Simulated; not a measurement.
Elements on the sites of an ideal bcc lattice, at a guessed lattice constant:

```
CELL_PARAMETERS angstrom
6.51711 0.00000 0.00000
0.00000 6.51711 0.00000
0.00000 0.00000 6.51711
ATOMIC_POSITIONS crystal
Al 0.50000 0.00000 0.00000
Al 0.00000 0.50000 0.00000
Al 0.25000 0.25000 0.25000
Al 0.50000 0.50000 0.00000
Al 0.25000 0.25000 0.75000
Al 0.50000 0.50000 0.50000
Al 0.25000 0.75000 0.75000
Al 0.75000 0.75000 0.75000
Nb 0.00000 0.00000 0.00000
Nb 0.00000 0.00000 0.50000
Nb 0.50000 0.00000 0.50000
Nb 0.75000 0.25000 0.25000
Nb 0.00000 0.50000 0.50000
Nb 0.25000 0.75000 0.25000
Nb 0.75000 0.75000 0.25000
Nb 0.75000 0.25000 0.75000
```

Cell and atoms were relaxed without symmetry on coarser meshes and computed once more. Level of theory: DFT PBE, scalar-relativistic, plane waves, PAW.

Cutoff 420 eV; k points 6×6×4 on the computed 16-atom cell (Γ-centred); Gaussian smearing, width 0.10 eV; no spin polarisation.

The relaxation ran on 2×2×2 (shifted) k points with a smearing of 0.1 eV, from sites shaken by 0.02 Å.

Question: What does the relaxation give?

Answer: A volume of 16.99 Å³/atom and no gap on the mesh. It lies 0.22 eV/atom below the elements' standard states (static lattices, no corrections for gases). The atoms leave their sites by 0.31 Å (root mean square) and 0.47 Å at most, and the cell stretches by up to 37.3 % at fixed volume, so the lattice hasn't survived.

```xyz
16
Lattice="5.5135 -0.6850 0.0451 -0.6850 5.6467 -0.2301 0.0451 -0.2301 8.8768" Properties=species:S:1:pos:R:3 pbc="T T T"
Al    2.2418    4.9080   -0.1195
Al   -0.3295    2.8860    8.6217
Al    1.1120    0.9419    2.3956
Al    2.3431    2.1821    0.0312
Al    1.1863    1.5005    6.4534
Al    2.5044    2.4593    4.1693
Al    0.8713    4.2379    6.4593
Al    3.6108    3.3693    6.6232
Nb    0.3137    0.0797    8.6405
Nb    4.7218    4.8053    4.4318
Nb    2.7201   -0.4096    4.4786
Nb    3.9731    0.9227    2.0808
Nb    5.1707    1.9424    4.4817
Nb    1.0023    3.8603    2.0350
Nb    3.7946    3.7299    1.9595
Nb    3.7791    0.5347    6.9139
```

The final mesh leaves forces up to 0.64 eV/Å and stresses up to 1.0 GPa: the relaxation ran on a coarser mesh, so the cell's shape, its bonds and its energy belong partly to that mesh.

Cost: 2 runs of about 16 core-minutes in all (earlier runs that led there not counted), on Intel Xeon Platinum 8259CL (Skylake/Cascade Lake) (shared hosts).